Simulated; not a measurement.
Relaxing niobium (dhcp)

Computed with an electronic-structure code, DFT, PBE, plane waves (420 eV) with PAW, scalar-relativistic.

k-point mesh 12×12×4, Fermi-Dirac smearing 0.1 eV, no spin polarisation. Cell and atoms relax.

Starting structure:

```cif
data_structure
_symmetry_space_group_name_H-M 'P 1'
_symmetry_Int_Tables_number 1
_cell_length_a 2.9403
_cell_length_b 2.9403
_cell_length_c 9.6031
_cell_angle_alpha 90.000
_cell_angle_beta 90.000
_cell_angle_gamma 120.000
_cell_volume 71.90
loop_
_atom_site_label
_atom_site_type_symbol
_atom_site_fract_x
_atom_site_fract_y
_atom_site_fract_z
_atom_site_occupancy
Nb1 Nb 0.00000 0.00000 0.00000 1
Nb2 Nb 0.00000 0.00000 0.50000 1
Nb3 Nb 0.33333 0.66667 0.25000 1
Nb4 Nb 0.66667 0.33333 0.75000 1
```

Question: What cell does the relaxation end in?

Answer: P6_3/mmc with a = 2.866 Å, c = 10.509 Å (c/a = 3.667); 18.69 Å³ per atom against 17.98 at the start (4.0 %).

Question: How much energy does the relaxation gain?

Answer: 54.5 meV per atom.

Path of the relaxation (the plane waves are chosen anew near the end, which can shift the energy a little):

| step | E − E(final) (meV/atom) | V (Å³/atom) | P (GPa) | max force (eV/Å) |
| --- | --- | --- | --- | --- |
| 0 | 54.50 | 17.975 | 7.30 | 0.000 |
| 1 | 32.17 | 18.644 | 0.78 | 0.000 |
| 2 | 22.78 | 18.903 | -1.57 | 0.000 |
| 3 | 6.61 | 19.021 | -2.79 | 0.000 |
| 4 | 0.25 | 18.720 | -0.27 | 0.000 |
| 5 | 0.22 | 18.689 | -0.01 | 0.000 |
| 6 | 0.00 | 18.689 | -0.01 | 0.000 |

Cost: the PBE relaxation behind this (4 atoms in its input) needed 83 s on one thread (processor not recorded). The program was a development build.
